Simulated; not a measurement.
Method: DFT PBE, scalar-relativistic, plane waves, PAW. Settings: cutoff 420 eV, Γ-centred meshes spaced at most about 0.3 Å⁻¹, and about 0.25 Å⁻¹ or finer for metals (2π included), Gaussian smearing. No spin polarisation.

Temperature and zero-point effects are left out.

Question: Order these relaxed structures of Al3Ru2N by energy, lowest first, with the energy over the lowest of them.
A.

```
Al Ru N
1.0
     2.63004    1.51845    3.22489
    -2.63004    1.51845    3.22489
     0.00000   -3.03691    3.22489
Al Ru N
3 2 1
Direct
  0.00000 0.50000 0.50000
  0.50000 0.00000 0.50000
  0.50000 0.50000 0.00000
  0.13201 0.13201 0.13201
  0.86799 0.86799 0.86799
  0.50000 0.50000 0.50000
```

B.

```
Al Ru N
1.0
     2.39544   -4.89989    0.00000
     2.39544    4.89989    0.00000
     0.00000    0.00000    4.42166
Al Ru N
3 2 1
Direct
  0.32190 0.67810 0.00000
  0.67810 0.32190 0.00000
  0.00000 0.00000 0.50000
  0.00000 0.50000 0.50000
  0.50000 0.00000 0.50000
  0.50000 0.50000 0.00000
```

Answer: A (0 meV/atom), B (230 meV/atom). Forms: A R-3m; B Cmmm. Counting Al or Ru atoms around N (for each partner element, those within 1.25 times its shortest distance or 1.15 times the sum of covalent radii, where it is the nearest in units of that sum or under 1.3): A has N 6; B has N 2. Both come from invented guesses. Even the lowest of the cells shown lies +0.05 eV/atom against the elements.

Cells relaxed within their symmetry can be saddle points. Some candidate types were left out of the draw beforehand, so a known form may be missing.
